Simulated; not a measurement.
Input

```yaml
crystal:
  lattice:
    - [0.0, 1.7881324402, 1.7881324402]
    - [1.7881324402, 0.0, 1.7881324402]
    - [1.7881324402, 1.7881324402, 0.0]
  atoms:
    - { symbol: Cu, position: [0.0, 0.0, 0.0] }
hamiltonian:
  xc: r2scan
  pseudopotentials:
    kind: paw
    paw:
      Cu: "pseudopotentials/Cu.paw"
basis:
  ecutwfc: 500
  fft_grid_basis: typed
kpoints:
  mp_grid: { grid: [15, 15, 15], shift: [0, 0, 0] }
magnetization:
  spin_polarized: false
scf:
  occupations: { method: gaussian, width: 0.3 }
  lower_state_search: "off"
output:
  stress: true
```

Terminal output

```
Engine: dft, aarch64-unknown-linux-gnu
Pseudopotentials: kind: paw
Pseudopotential: Cu, paw, valence charge 19, recommended cutoff 500 eV (meta_gga) 
Functional definition: r2SCAN
  parameter k0 = 0.174
  parameter k1 = 0.065
  parameter a1 = 4.9479
  exchange = r2scan_x(k0 = k0, k1 = k1, a1 = a1)
  correlation = r2scan_c
Crystal: 1 atoms, lattice volume = 11.435 Å³
Basis set: ecut = 500 eV, 283 PW (Γ), exchange–correlation on 80×80×80 points (64 copies of the dense FFT grid, shifted against one another)
Bands: 14, of which v1, the nominal top of the filled ones, is band 10 counted from 1 (9 counted from 0)
Symmetry: 48 space group operations
Space group: Fm-3m (ITA 225), of the structure as read, at distance tolerance 2.3e-5 Å
k-points: 120 of 3375
Non-local potential: Cu, projectors of the file, l = 0: 3, l = 1: 2, l = 2: 3, l = 3: 1
PAW form: soft (Blöchl's): semilocal exchange-correlation on the pseudo side does not see the compensation charge
PAW frozen core: Cu, regenerated for the run's functional (the file was generated under x = pbe(κ = 0.804, μ = 0.2195149727645171), c = pbe(β = 0.06672455060314922))
PAW one-centre angular grid: Cu, 590 points (default); XC on 160 Gauss nodes
Initial density: superposition of atomic densities (neutral atoms: chi_scale 0, normalization atom), corrected by the library's trained network
Initial wavefunctions: pseudopotential atomic-orbital guess
Functional: x = r2scan, c = r2scan; τ floored in thin density (d = 2e-4 eV/Å³)
SCF iter   1: F=-6631.180386 eV  HF=-6631.261520 eV  |F-HF|=8.11e-2  |Δ(HF+E_count)|=         —  Δρ=3.96e-2  dr2=9.76e-2  dr2_τ=7.48e-4  ethr=1.77e-3  ⟨swp⟩=4.0  Hψ=8366  notcnv=0
SCF iter   2: F=-6631.143187 eV  HF=-6631.272096 eV  |F-HF|=1.29e-1  |Δ(HF+E_count)|=   1.06e-2  Δρ=3.80e-2  dr2=8.87e-2  dr2_τ=1.04e-3  ethr=5.14e-4  ⟨swp⟩=2.3  Hψ=4301  notcnv=0  defer=32
SCF iter   3: F=-6631.243691 eV  HF=-6631.244012 eV  |F-HF|=3.22e-4  |Δ(HF+E_count)|=   2.81e-2  Δρ=4.80e-3  dr2=1.50e-3  dr2_τ=1.06e-5  ethr=4.67e-4  ⟨swp⟩=2.1  Hψ=3253  notcnv=0  defer=32
SCF iter   4: F=-6631.243936 eV  HF=-6631.243931 eV  |F-HF|=5.36e-6  |Δ(HF+E_count)|=   8.13e-5  Δρ=2.89e-4  dr2=8.24e-6  dr2_τ=5.23e-7  ethr=7.88e-6  ⟨swp⟩=1.3  Hψ=2561  notcnv=0  defer=32
SCF iter   5: F=-6631.243939 eV  HF=-6631.243937 eV  |F-HF|=2.28e-6  |Δ(HF+E_count)|=   6.21e-6  Δρ=1.52e-4  dr2=1.24e-6  dr2_τ=2.46e-8  ethr=4.34e-8  ⟨swp⟩=2.1  Hψ=2252  notcnv=0  defer=32
SCF iter   6: F=-6631.243940 eV  HF=-6631.243940 eV  |F-HF|=1.70e-7  |Δ(HF+E_count)|=   2.83e-6  Δρ=4.32e-5  dr2=1.37e-7  dr2_τ=1.11e-9  ethr=6.53e-9  ⟨swp⟩=2.0  Hψ=2329  notcnv=0  defer=32
SCF iter   7: F=-6631.243940 eV  HF=-6631.243940 eV  |F-HF|=8.19e-11  |Δ(HF+E_count)|=   2.24e-8  Δρ=1.17e-6  dr2=4.63e-11  dr2_τ=8.35e-12  ethr=5.26e-10  ⟨swp⟩=4.0  Hψ=5313  notcnv=0
SCF 1 converged in 7 iterations: F = -6631.243940 eV  dr2 = 4.63e-11
SCF converged after 7 iterations
Free energy (F): -6631.243940 eV
Harris-Foulkes:  -6631.243940 eV  (|F-HF|=8.19e-11)
Internal energy: -6631.231021 eV  (E = F + TS)
E sigma→0 (E₀):  -6631.237481 eV
Entropy (-TS):   -0.012919 eV (-12.919 meV/atom)
Fermi energy:    17.333640 eV
--- Per-component energies (eV) ---
  E_band       = -374.743858
  E_kinetic    = 300.013529
  E_local      = -4000.968042  (includes V_loc(G=0)·N_el)
  E_nonlocal   = 395.258298
  E_hartree    = 1768.885432
  E_xc         = -83.946612
  E_vxc        = -124.895690  (∫ρ·V_xc dr)
  E_paw        = -1678.014538  (= ΣΔE_a)
  E_vpaw       = -490.916820  (= ΣTr[D̂ρ^β])
  E_aug_tail   = 0.000154  (compensation charges beyond the density's cutoff)
  E_vtau       = 8.993430  (kinetic-family band-sum trace: ∫τ·v_τ [+ j·A + Jᵃ·Aᵃ] dr)
  E_ewald      = -3332.158135
  E_core_change = -0.301108  (= ΣΔE_core)
  E_smearing   = -0.012919  (= −TS)
  E_closure    = -0.000000  (closes the sum)
  Σ components = -6631.243940   (vs F -6631.243940, Δ=0.00e0)
--- Stress (GPa, compression-positive) ---
        0.010991      -0.000000       0.000000
       -0.000000       0.010991       0.000000
        0.000000      -0.000000       0.010991
  P = ⅓ Tr σ = 0.0110 GPa (0.110 kbar)
```

Command:

```sh
dft run input.yaml --threads 2 --pin off --max-ram 5120MiB --backend cpu --events-out ev --progress --plain --runs-dir out
```

On 2 threads of Arm Neoverse V2 (shared host) this took about 1.4 s of wall time and 2.6 s of CPU time, with 0.31 GiB at the peak.
